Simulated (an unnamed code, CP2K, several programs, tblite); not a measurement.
Energy against volume for Al₂GaSb₃, ordered on the zincblende lattice (P3m1) with 6 atoms a cell, at fixed shape and fractional coordinates, computed by several methods (PBE and r2SCAN, where shown, with plane waves in the unnamed code); the cell shown is that of r2SCAN. With free coordinates or axes held, a curve is too stiff, and on another method's shape its minimum isn't the method's own volume. It is trigonal, P3m1 (No. 156); a = 4.361 Å, c = 10.661 Å in the conventional setting, 29.26 Å³ an atom. Al is surrounded by 4 Sb at 2.67 Å; Al is surrounded by 4 Sb at 2.67–2.68 Å; Ga is surrounded by 4 Sb at 2.66–2.67 Å; Sb is surrounded by 4 Al at 2.67–2.68 Å; Sb is surrounded by 1 Ga at 2.66 Å and 3 Al at 2.67 Å; Sb is surrounded by 3 Ga at 2.67 Å and 1 Al at 2.67 Å. Simulation only: spin-unpolarised, and no claim that this is the phase found in nature. Energies count from each curve's lowest point; fits are third-order Birch-Murnaghan.

```
CELL_PARAMETERS angstrom
4.36095 0.00000 0.00000
-2.18047 3.77669 0.00000
0.00000 0.00000 10.66090
ATOMIC_POSITIONS crystal
Al 0.00000 0.00000 0.00037
Al 0.66667 0.33333 0.66567
Ga 0.33333 0.66667 0.33354
Sb 0.66667 0.33333 0.91672
Sb 0.33333 0.66667 0.58271
Sb 0.00000 0.00000 0.25098
```

Q: r2SCAN, on the shape of its own relaxed cell, gives
```
V (Å³/atom)  E (meV/atom)
     27.508         20.22
     28.386          4.77
     29.264          0.00
     30.142          4.31
     31.020         16.32
```
What equilibrium volume and bulk modulus follow?

A: V₀ = 29.26 Å³ an atom and B₀ = 55 GPa.

PBE/DZVP (CP2K), on the shape of the cell shown:
```
V (Å³/atom)  E (meV/atom)
     25.752        135.29
     27.508         43.46
     29.264          2.93
     31.020          0.00
     32.776         22.72
```
V₀ = 30.31 Å³ an atom and B₀ = 47 GPa.

Q: PBE, on the shape of its own relaxed cell, gives

| V (Å³/atom) | E (meV/atom) |
| --- | --- |
| 28.267 | 18.56 |
| 29.169 | 4.45 |
| 30.071 | 0.00 |
| 30.974 | 3.69 |
| 31.876 | 14.29 |

What equilibrium volume and bulk modulus follow?

A: V₀ = 30.09 Å³ an atom and B₀ = 48 GPa.

Q: GFN1-xTB (tblite), on the shape of the cell shown, as a cluster of 54 atoms at the zone centre, gives

| V (Å³/atom) | E (meV/atom) |
| --- | --- |
| 25.752 | 34.34 |
| 27.508 | 0.00 |
| 29.264 | 13.47 |
| 31.020 | 57.98 |
| 32.776 | 122.88 |

This method gives a far smaller gap than DFT in a full basis, or none.
What equilibrium volume and bulk modulus follow?

A: V₀ = 27.78 Å³ an atom and B₀ = 64 GPa.

PBE/SZV (CP2K), on the shape of the cell shown:

| V (Å³/atom) | E (meV/atom) |
| --- | --- |
| 25.752 | 156.38 |
| 27.508 | 51.85 |
| 29.264 | 4.72 |
| 31.020 | 0.00 |
| 32.776 | 25.22 |

V₀ = 30.37 Å³ an atom and B₀ = 54 GPa.

No spin-orbit coupling is included; it can move band edges with weight on the heavy atoms by tenths of an eV.

Wall times, where recorded: PBE single point in the unnamed code (5 runs, 6 atoms), 2.3 to 3 s each on 2 threads; r2SCAN single point in the unnamed code (5 runs, 6 atoms), 4.9 to 6.1 s each on 2 threads. They ran on Intel Xeon 6975P-C (Granite Rapids). Each time covers all that its run computed. The hosts were shared, and the unnamed code was a development build.
